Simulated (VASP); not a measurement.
Set up this calculation in VASP 6.6.1, as the native input.

| Item | Value |
| --- | --- |
| Task | single point |
| Functional | PBE |
| Potentials or basis | VASP PAW PBE potentials, release 64 (Pb_d, S) |
| Cutoff | 520 eV |
| k mesh | 4 × 4 × 1 |
| Occupations | methfessel-paxton, width 0.05 eV |
| Spin | no spin polarisation |
| Dipole correction | yes |
| Further INCAR settings | ALGO = Fast; EDIFF = 1e-06; NBANDS = 28 |

The structure of PbS lies in POSCAR:

```
PbS
1.0
    4.2169524695      0.0000000000      0.0000000000
    0.0000000000      4.2158818246      0.0000000000
    0.0000000000      0.0000000000     28.8670375036
Pb S
2 2
Direct
    0.0511198776      0.0000000000      0.3786676963
    0.5511198776      0.5000000000      0.2795224625
    0.5488801224      0.5000000000      0.3716141911
    0.0488801224      0.0000000000      0.2865759677
```

The cell was built by a generator and needn't be a form met in nature.

One way to write it, as run:

INCAR

```
SYSTEM = PbS
PREC = Accurate
ENCUT = 520
EDIFF = 1E-6
ISMEAR = 1
SIGMA = 0.05
LREAL = .False.
LASPH = .True.
NELM = 100
ALGO = Fast
ISIF = 2
LWAVE = .False.
LCHARG = .False.
LDIPOL = .True.
IDIPOL = 3
DIPOL = 0.5 0.5 0.329
GGA = PE
NBANDS = 28
```

KPOINTS

```
regular mesh
0
Gamma
  4 4 1
  0 0 0
```

Potentials or basis: VASP PAW PBE potentials, release 64 (Pb_d, S).

Run with:

```bash
$ cat potpaw_PBE.64/Pb_d/POTCAR potpaw_PBE.64/S/POTCAR > POTCAR
$ mpirun -np 1 vasp_std > vasp.out
```

It gave:

```
Largest force          : 0.123 eV/Å
Band gap on the k mesh : 2.14 eV, direct
```

Caveat: spin-orbit coupling is left out, which as a rule narrows the gap of such compounds by several tenths of an eV.

Wall time 4.5 min on 1 thread of Intel(R) Xeon(R) Platinum 8559C (Emerald Rapids), on a shared host, peak memory 0.54 GiB.
